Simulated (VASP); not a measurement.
# The (0 0 1) face of TiHg in VASP, part 3 of 6

Wanted: how the (0 0 1) face of TiHg relaxes, and what it costs to take an electron out. The start is a cell from a database of measured crystal structures.

VASP 6.6.1, plane waves and PAW; the level of theory is named at each step.

So far. Step 2 (The bulk reference): Energy at zero smearing: -9.15520 eV. Step 3 (Surface relaxation): The run ended after 15 ionic steps, 0.029 eV below its first step, once the forces on the free atoms met EDIFFG = -0.03.

## 4. Vacuum level and density of states

Level of this step: PBEsol; plane waves and PAW (Ti_sv, Hg) (VASP).

A static run writes the electrostatic potential without exchange and correlation (LVHAR), which is flat in the vacuum and gives the level to count from. The dipole correction cancels the field that unlike faces would set up across the vacuum.

Contents of INCAR:

```
SYSTEM = TiHg
PREC = Normal
ENCUT = 300
EDIFF = 1E-06
NELM = 120
ISMEAR = 1
SIGMA = 0.2
LREAL = .FALSE.
ALGO = Fast
GGA = PS
NBANDS = 54
LORBIT = 11
LWAVE = .TRUE.
LCHARG = .TRUE.
IDIPOL = 3
LDIPOL = .TRUE.
DIPOL = 0.5 0.5 0.498
LVHAR = .TRUE.
LVACPOTAV = .TRUE.
LELF = .TRUE.
NEDOS = 1500
```

Contents of POSCAR:

```
TiHg
1.0
    3.0090000000      0.0000000000      0.0000000000
    0.0000000000      3.0090000000      0.0000000000
    0.0000000000      0.0000000000     25.1025000000
Ti Hg
3 3
Direct
    0.5000000000      0.5000000000      0.2987750200
    0.5000000000      0.5000000000      0.4597550000
    0.5000000000      0.5000000000      0.6173447037
    0.0000000000      0.0000000000      0.3792650100
    0.0000000000      0.0000000000      0.5383864911
    0.0000000000      0.0000000000      0.6937903930
```

Contents of KPOINTS:

```
Automatic mesh
0
Gamma
9 9 1
0 0 0
```

Potentials, in the order of the species: Ti_sv and Hg (PBE family, release 64).

The run is started by

```sh
$ mpirun -np 2 vasp_std
```

What it wrote:

```text
[banner, memory and clock lines left out]
running    2 mpi-ranks, on    1 nodes
 distrk:  each k-point on    2 cores,    1 groups
 distr:  one band on    1 cores,    2 groups

 POSCAR found type information on POSCAR TiHg
 POSCAR found :  2 types and       6 ions
 [... a notice as in an earlier step ...]

 LDA part: xc-table for (Slater+PW92), standard interpolation
 POSCAR, INCAR and KPOINTS ok, starting setup
 FFT: planning ... GRIDC
 FFT: planning ... GRID_SOFT
 FFT: planning ... GRID
 WAVECAR not read
 entering main loop
       N       E                     dE             d eps       ncg     rms          rms(c)
DAV:   1     0.633849872997E+03    0.63385E+03   -0.27967E+04  1820   0.932E+02
DAV:   2     0.337702345857E+02   -0.60008E+03   -0.57954E+03  1762   0.341E+02
DAV:   3    -0.206709867641E+02   -0.54441E+02   -0.53519E+02  2314   0.977E+01
DAV:   4    -0.289678150499E+02   -0.82968E+01   -0.81560E+01  2572   0.263E+01
DAV:   5    -0.296110157791E+02   -0.64320E+00   -0.64304E+00  1954   0.588E+00    0.178E+01
RMM:   6    -0.510226125040E+02   -0.21412E+02   -0.20260E+01  2031   0.197E+01    0.372E+01
RMM:   7    -0.532961988061E+02   -0.22736E+01   -0.56820E+00  2166   0.813E+00    0.331E+01
RMM:   8    -0.418826621184E+02    0.11414E+02   -0.60051E+00  2286   0.905E+00    0.344E+01
RMM:   9    -0.286934891716E+02    0.13189E+02   -0.33240E+00  2149   0.730E+00    0.134E+01
RMM:  10    -0.268773167784E+02    0.18162E+01   -0.76014E-01  2081   0.433E+00    0.843E+00
RMM:  11    -0.286529248309E+02   -0.17756E+01   -0.60822E-01  2210   0.295E+00    0.111E+01
RMM:  12    -0.257600463341E+02    0.28929E+01   -0.52544E-01  2384   0.241E+00    0.465E+00
RMM:  13    -0.254236949647E+02    0.33635E+00   -0.10948E-01  2423   0.104E+00    0.160E+00
RMM:  14    -0.254635194401E+02   -0.39824E-01   -0.46634E-02  2537   0.751E-01    0.260E+00
RMM:  15    -0.253868271538E+02    0.76692E-01   -0.51411E-02  2620   0.735E-01    0.799E-01
RMM:  16    -0.253889358235E+02   -0.21087E-02   -0.24190E-02  2547   0.521E-01    0.734E-01
RMM:  17    -0.253838503198E+02    0.50855E-02   -0.84845E-03  2686   0.352E-01    0.307E-01
RMM:  18    -0.253837204288E+02    0.12989E-03   -0.40386E-03  2648   0.220E-01    0.206E-01
RMM:  19    -0.253836135509E+02    0.10688E-03   -0.19801E-03  2708   0.149E-01    0.611E-02
RMM:  20    -0.253837575240E+02   -0.14397E-03   -0.12051E-03  2787   0.953E-02    0.413E-02
RMM:  21    -0.253839123991E+02   -0.15488E-03   -0.58193E-04  2771   0.708E-02    0.823E-02
RMM:  22    -0.253839053170E+02    0.70822E-05   -0.42060E-04  2704   0.516E-02    0.275E-02
RMM:  23    -0.253839528970E+02   -0.47580E-04   -0.24767E-04  2645   0.409E-02    0.279E-02
RMM:  24    -0.253839901002E+02   -0.37203E-04   -0.18756E-04  2544   0.309E-02    0.187E-02
RMM:  25    -0.253840231253E+02   -0.33025E-04   -0.10479E-04  2450   0.254E-02    0.883E-03
RMM:  26    -0.253840474712E+02   -0.24346E-04   -0.84874E-05  2208   0.199E-02    0.727E-03
WARNING in EDDRMM: call to ZHEGV failed, returncode =   6  3     12
RMM:  27    -0.253840644800E+02   -0.17009E-04   -0.52967E-05  2242   0.171E-02    0.215E-03
WARNING in EDDRMM: call to ZHEGV failed, returncode =   6  3      7
RMM:  28    -0.253840747219E+02   -0.10242E-04   -0.40041E-05  1973   0.140E-02    0.345E-03
RMM:  29    -0.253840826961E+02   -0.79742E-05   -0.27723E-05  2002   0.124E-02    0.200E-03
RMM:  30    -0.253840865081E+02   -0.38121E-05   -0.21467E-05  1845   0.106E-02    0.179E-03
RMM:  31    -0.253840887912E+02   -0.22831E-05   -0.15497E-05  1849   0.945E-03    0.141E-03
RMM:  32    -0.253840901643E+02   -0.13731E-05   -0.12255E-05  1554   0.801E-03    0.761E-04
RMM:  33    -0.253840910463E+02   -0.88197E-06   -0.88522E-06  1580   0.740E-03
|                                                                             |
|           W    W    AA    RRRRR   N    N  II  N    N   GGGG   !!!           |
|           W    W   A  A   R    R  NN   N  II  NN   N  G    G  !!!           |
|           W    W  A    A  R    R  N N  N  II  N N  N  G       !!!           |
|           W WW W  AAAAAA  RRRRR   N  N N  II  N  N N  G  GGG   !            |
|           WW  WW  A    A  R   R   N   NN  II  N   NN  G    G                |
|           W    W  A    A  R    R  N    N  II  N    N   GGGG   !!!           |
|                                                                             |
|     Did not find any points to average over, which means that no vacuum     |
|     field-free region was found. Please increase the size of  your cell     |
|     in the dimension of the dipole correction to obtain accurate            |
|     workfunction values.                                                    |
|                                                                             |

   1 F= -.25384091E+02 E0= -.25380325E+02  d E =-.112985E-01
 writing wavefunctions
```

The job ended after 65 s (2 MPI ranks of AMD EPYC 7R43, shared host; peak memory 0.25 GiB; 2.1 min of CPU time).

OUTCAR, selected parts (step 4):

```text
The static configuration has the point symmetry C_4v.

 Found     15 irreducible k-points:

   k-points           NKPTS =     15   k-points in BZ     NKDIM =     15   number of bands    NBANDS=     54

   NELECT =      72.0000    total number of electrons

 dipolmoment           0.000000      0.000000      0.008799 electrons x Angstroem

 E-fermi :   0.9677

 k-point     1 :       0.0000    0.0000    0.0000
  band No.  band energies     occupation
    ...
     32      -1.4889      2.00000
     33       0.0489      2.00000
     34       0.2656      2.00001
     35       0.3559      2.00013
     36       0.4788      2.00296
     37       1.0365      0.45400
     38       1.8572     -0.00000
     39       1.8863     -0.00000
     40       2.1640     -0.00000
     41       2.2633     -0.00000
    ...

 k-point     2 :       0.1111    0.0000    0.0000
  band No.  band energies     occupation
    ...
     32      -1.3041      2.00000
     33       0.1246      2.00000
     34       0.4068      2.00053
     35       0.4700      2.00244
     36       0.5748      2.01790
     37       1.0630      0.28611
     38       1.6031     -0.00007
     39       1.6684     -0.00001
     40       1.8852     -0.00000
     41       2.3263     -0.00000
    ...

  Total       -2.8129795     -2.8129795     -1.3744549      0.0000000     -0.0000000      0.0000000
  in kB      -19.8296840    -19.8296840     -9.6890175      0.0000000     -0.0000000      0.0000000
  external PRESSURE =     -16.4494618 kB  Pullay stress =       0.0000000 kB

 POSITION                                       TOTAL-FORCE (eV/Angst)
 -----------------------------------------------------------------------------------
      1.50450      1.50450      7.50000        -0.000000      0.000000      0.256878
      1.50450      1.50450     11.54100        -0.000000      0.000000     -0.152022
      1.50450      1.50450     15.49690         0.000000      0.000000     -0.000285
      0.00000      0.00000      9.52050         0.000000     -0.000000     -0.098133
      0.00000      0.00000     13.51485         0.000000      0.000000     -0.005479
      0.00000      0.00000     17.41587         0.000000      0.000000     -0.000960
 -----------------------------------------------------------------------------------
    total drift:                                0.000000      0.000000     -0.003824

  FREE ENERGIE OF THE ION-ELECTRON SYSTEM (eV)
  ---------------------------------------------------
  free  energy   TOTEN  =       -25.3840910463 eV

  energy  without entropy=      -25.3727925495  energy(sigma->0) =      -25.38032488

 vacuum level on the upper side and lower side of the slab         5.192         5.011

 total charge
# of ion       s       p       d       tot
------------------------------------------
    1        2.182   6.039   1.871  10.092
    2        2.171   6.092   1.884  10.147
    3        2.174   6.090   1.916  10.180
    4        0.847   0.608   9.202  10.657
    5        0.853   0.630   9.203  10.686
    6        0.861   0.419   9.260  10.539
--------------------------------------------------
tot          9.087  19.879  33.335  62.301

[... 6 parts as in an earlier step ...]

[... 6 further parts left out ...]
```

The DOS at the Fermi level is high for the number of transition-metal atoms. It is one value on this mesh and may be a narrow spike; if it stands, a magnetic instability is possible, which a run without spin can't show.

Numbers from this step:

```
electronic cycles                          : 33
Fermi energy                               : 0.9677 eV
DOS at the Fermi level                     : 10.98 states/eV/cell
dipole moment                              : 0, 0, 0.008799 e·Å
vacuum levels                              : 5.199, 5.022 eV
work functions of the upper and lower face : 4.231, 4.055 eV
```

The density of states has structure finer than the step of the table below, so its rows give means over 0.5 eV, whole bins alone (the curve runs from -12.0 to 7.95 eV). Peaks (eV: height): total -7.45: 19.7, -6.96: 22.4, -0.13: 12.0, 1.66: 15.3, 3.50: 5.26, 4.08: 6.27, 5.73: 5.38; Ti d -0.09: 6.97, 1.66: 12.0, 2.97: 2.50, 3.50: 3.18, 4.08: 2.36; Hg d -6.96: 20.0.

Density of states against energy, zero at the Fermi level; means over each step; values in states/eV/cell:

```csv
energy (eV),total,Ti d,Hg d
-10.0,-9.8e-5,0,0
-9.5,0.0213,1.0e-4,0.00228
-9.0,0.421,0.00213,0.0622
-8.5,4.03,0.0299,2.72
-8.0,12.9,0.117,10.4
-7.5,19.2,0.182,16.2
-7.0,19.4,0.159,17.2
-6.5,6.45,0.0425,5.30
-6.0,2.12,0.0332,1.02
-5.5,1.32,0.0458,0.299
-5.0,0.745,0.0383,0.0952
-4.5,1.03,0.0568,0.167
-4.0,1.69,0.121,0.343
-3.5,1.74,0.171,0.278
-3.0,0.899,0.116,0.0873
-2.5,1.47,0.237,0.157
-2.0,1.99,0.330,0.143
-1.5,3.41,1.04,0.147
-1.0,4.51,1.57,0.180
-0.5,6.41,3.39,0.270
0.0,10.2,5.98,0.344
0.5,5.19,3.42,0.157
1.0,6.78,4.69,0.167
1.5,13.9,10.6,0.358
2.0,8.69,6.51,0.276
2.5,3.50,2.27,0.114
3.0,3.12,1.70,0.121
3.5,4.17,2.37,0.0948
4.0,3.96,1.44,0.119
4.5,2.78,0.727,0.0811
5.0,4.08,0.836,0.110
5.5,2.58,0.398,0.0766
6.0,3.14,0.498,0.101
6.5,3.23,0.381,0.128
7.0,2.25,0.312,0.132
7.5,0.431,0.0374,0.0162
```

The planar average of the electrostatic potential oscillates, so the rows of the table below give means over windows of 1.98 Å about each position, cut where the curve ends. Its maxima inside the range that stand out by 2 % of the span (Å: eV): 8.5: -1.90, 10.6: -2.01, 12.6: -2.36, 14.5: -2.29, 16.5: -3.07. Its minima: 7.6: -13.4, 9.5: -6.91, 11.5: -13.4, 13.5: -6.97, 15.5: -13.5, 17.4: -6.83.

Zero at the Fermi level. Table of planar average of the electrostatic potential by height; means over each step:

```csv
height (Å),planar average of the electrostatic potential (eV)
0.99,4.06
2.97,4.05
4.95,3.73
6.93,-5.97
8.91,-5.04
10.89,-7.30
12.87,-5.49
14.85,-7.50
16.83,-5.74
18.81,1.63
20.79,4.21
22.77,4.23
24.75,4.22
```

Density of states in the PAW spheres, an atom over height of the layer and energy from the Fermi level.

Values in states/eV, 22 rows by 6 columns, each cell a mean:
```
1.47 0.12 1.03 0.14 1.14 0.17
2.57 0.33 1.95 0.27 1.94 0.27
1.62 0.24 1.26 0.31 1.52 0.25
0.91 0.32 0.84 0.32 0.86 0.32
0.45 0.29 0.60 0.30 0.44 0.18
0.38 0.30 0.49 0.30 0.30 0.09
0.19 0.24 0.20 0.20 0.17 0.10
0.11 0.23 0.15 0.22 0.13 0.08
0.07 0.09 0.09 0.12 0.13 0.19
0.05 0.20 0.07 0.12 0.07 0.18
0.05 0.18 0.08 0.23 0.12 0.41
0.05 0.37 0.08 0.33 0.10 0.31
0.03 0.29 0.06 0.30 0.03 0.04
0.01 0.12 0.04 0.19 0.05 0.20
0.01 0.06 0.01 0.09 0.04 0.27
0.02 0.25 0.03 0.20 0.04 0.22
0.02 0.49 0.03 0.48 0.04 0.43
0.02 0.69 0.04 0.69 0.05 1.08
0.03 2.40 0.04 2.16 0.05 4.16
0.07 6.60 0.09 5.18 0.11 6.54
0.06 5.32 0.13 5.64 0.17 5.56
0.06 4.86 0.16 5.28 0.18 3.74
```
Columns: height of the layer (Å) from 7.5 to 17.4; rows upwards: energy from the Fermi level (eV) from -7.9 to 0.5.

Force by atom:

```csv
atom,x (eV/Å),y (eV/Å),z (eV/Å),size
Ti1,0.000,0.000,0.257,0.257
Ti2,0.000,0.000,-0.152,0.152
Ti3,0.000,0.000,0.000,0.000
Hg4,0.000,0.000,-0.098,0.098
Hg5,0.000,0.000,-0.005,0.005
Hg6,0.000,0.000,-0.001,0.001
```

Electrostatic potential energy in the ca plane at fractional y = 0.000, with atoms of Hg within 0.2 Å of it. With pseudopotentials it is smooth inside the atoms' cores, unlike the true potential.

Ten even steps from '0' (-24 eV) to '9' (5 eV), each cell a mean:
```
99999999999999999999996300037999963000369998
99999999999999999999997522358999975222579998
99999999999999999988888765678888887656788888
99999999999999999988889988899888898888998888
99999999999999999988889877789888888777888888
99999999999999999999998644468999986444689988
99999999999999999999997310147999974101479998
99999999999999999999996200026999962000269998
```
Columns run along c (16.0 Å, from fractional 0.02 to 0.66 of the cell; values clipped at the 3rd and 97th percentile), rows up along a (3.0 Å). Atoms in or near the plane, at fractional coordinates: Hg at (0.38, 0.00), Hg at (0.54, 0.00).

ELF in the ca plane at fractional y = 0.000, with atoms of Hg within 0.2 Å of it. It is the smooth field of the valence electrons, not physical close to the nuclei.

Ten even steps from '0' (0.00) to '9' (0.73), each cell a mean:
```
00000000010125799986545300254555453002545444
00000000000024688765544433454444544334545444
00000000000013577654454444445444544444454444
00000000010012466654444333344444443333444444
00000000000013566654444333345444544333454444
00000000000013678765454544544444545445454444
00000000000124789876545311354545453113545444
00000002010125899987545213144555452111445544
```
Columns run along c (16.0 Å, from fractional 0.02 to 0.66 of the cell), rows up along a (3.0 Å). Atoms in or near the plane, at fractional coordinates: Hg at (0.38, 0.00), Hg at (0.54, 0.00).

Valence density in the ca plane at fractional y = 0.000, with atoms of Hg within 0.2 Å of it. It is the smooth field of the valence electrons, not physical close to the nuclei.

Ten steps, logarithmic in the rise over the least value, from '0' (0.0 e/Å³) to '9' (5.1 e/Å³), each cell a mean:
```
00000000000000001122235799975322357999753223
00000000000000011222234678764322346787643233
00000000000000011222333455543333334555433333
00000000000000011223333333333333333333333333
00000000000000011223333344433333333444333333
00000000000000011222233567653323335676533333
00000000000000001122234789864322347898743223
00000000000000001122235899975322358999753223
```
Columns run along c (16.0 Å, from fractional 0.02 to 0.66 of the cell), rows up along a (3.0 Å). Atoms in or near the plane, at fractional coordinates: Hg at (0.38, 0.00), Hg at (0.54, 0.00).

The density of states holds every band computed, so its fall toward the upper end of the range is no gap.

The map of layer states is cut here 0.5 eV above the Fermi level, so it leaves out the states above that.

The vacuum level lies 4.23 eV above the Fermi level at the upper face; the two faces differ by 0.18 eV, the step that the slab's dipole of 0.009 e·Å makes.

The program found no field-free point at its default tolerance, and its printed vacuum level lies off the flat part of the planar average, by -0.01 eV at the upper face; the levels here are read from the flat part.

On this mesh the fine structure of the density of states is sampling noise, and high empty states may be cut by the number of bands.

(Continued in part 4 of 6.)

[Lines on the potential files, build, host, timing and source positions are cut from VASP's logs without a mark.]

[Logs are printed without paths, hosts, clocks, repeated set-up lines and the standing remarks that a program may print on its own settings, such as how far it seeks lower states.]

[Hosts, paths, dates, database ids (printed as entryN), source tags and the programs' standing remarks are cut or masked in the printed files.]

[In band tables of VASP the shares of atoms and orbitals are scaled to a sum of 1 inside the atoms' spheres.]

[Runs that stopped without an error message from VASP are left out.]
